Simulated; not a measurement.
Computed with DFT PBE, scalar-relativistic, plane waves, PAW, and for the lanthanide a 4f-in-core norm-conserving potential. Cutoff 690 eV, Γ-centred meshes of about 0.25 Å⁻¹ or finer for metals and 0.3 Å⁻¹ for insulators (2π included), Gaussian smearing. No spin polarisation.

All energies are static (0 K, no zero-point motion).

Compare these two cells of TmSn4Br, each relaxed at this level.

A.

```
Tm Sn Br
1.0
     6.04727    0.00000    0.00000
    -3.02363    5.23709    0.00000
     0.00000    0.00000    9.45419
Tm Sn Br
1 4 1
Direct
  0.00000 0.00000 0.28717
  0.50000 0.00000 0.15622
  0.00000 0.50000 0.15622
  0.50000 0.50000 0.15622
  0.00000 0.00000 0.94969
  0.00000 0.00000 0.55991
```

B.

```
Tm Sn Br
1.0
     0.00000    4.37190    4.37190
     4.37190    0.00000    4.37190
     4.37190    4.37190    0.00000
Tm Sn Br
1 4 1
Direct
  0.25000 0.25000 0.25000
  0.87473 0.87473 0.37580
  0.87473 0.37580 0.87473
  0.37580 0.87473 0.87473
  0.87473 0.87473 0.87473
  0.50000 0.50000 0.50000
```

**Question.** Which is lower in energy, and by how much?

**Answer.** B is lower, by 80 meV/atom. A has space group P6mm (No. 183), 49.9 Å³/atom and no gap on its mesh; B has space group F-43m (No. 216), 27.9 Å³/atom and no gap. The shortest distance is 2.58 Å (Tm–Br) in A and 3.08 Å (Sn–Sn) in B. In A, Tm is surrounded by 1 Br at 2.58 Å and 7 Sn at 3.19–3.27 Å; Sn on a site of symmetry 2mm is surrounded by 4 Sn at 3.02 Å, 2 Tm at 3.27 Å and 2 Sn at 3.60 Å; Br is surrounded by 1 Tm at 2.58 Å and 1 Sn at 3.69 Å; 1 more site not described. In B, around Tm lie 12 Sn at 3.63 Å and 4 Br at 3.79 Å; Sn has 6 Sn at 3.08–3.10 Å, 3 Br at 3.62 Å and 3 Tm at 3.63 Å; Br is surrounded by 12 Sn at 3.62 Å and 4 Tm at 3.79 Å. Both come from trial cells of a structure search, whose lowest cell (P6/mmm, 26.7 Å³/atom) lies 103 meV/atom below the lower of the two.

No dispersion correction is applied, so the spacing and binding between layers, chains or molecules are poorly described (P6mm), and this can change margins and order among such cells. Cells relaxed within their symmetry can be saddle points. Some candidate types were left out of the draw beforehand, so a known form may be missing.

The lanthanide is trivalent by construction, without f bands, f moments or other valences.

Time and hardware: 3 of the runs behind this (PBE cell relaxation; inputs of 6 atoms) took 39 to 57 s of wall time each, on one thread of AMD EPYC 9R45 (Zen 5). Launch command: `dft run input.yaml --threads 1 --pin off --max-ram 2816MiB --backend cpu --events-out ev --progress --plain --runs-dir out`. The hosts were shared, and the program was a development build.
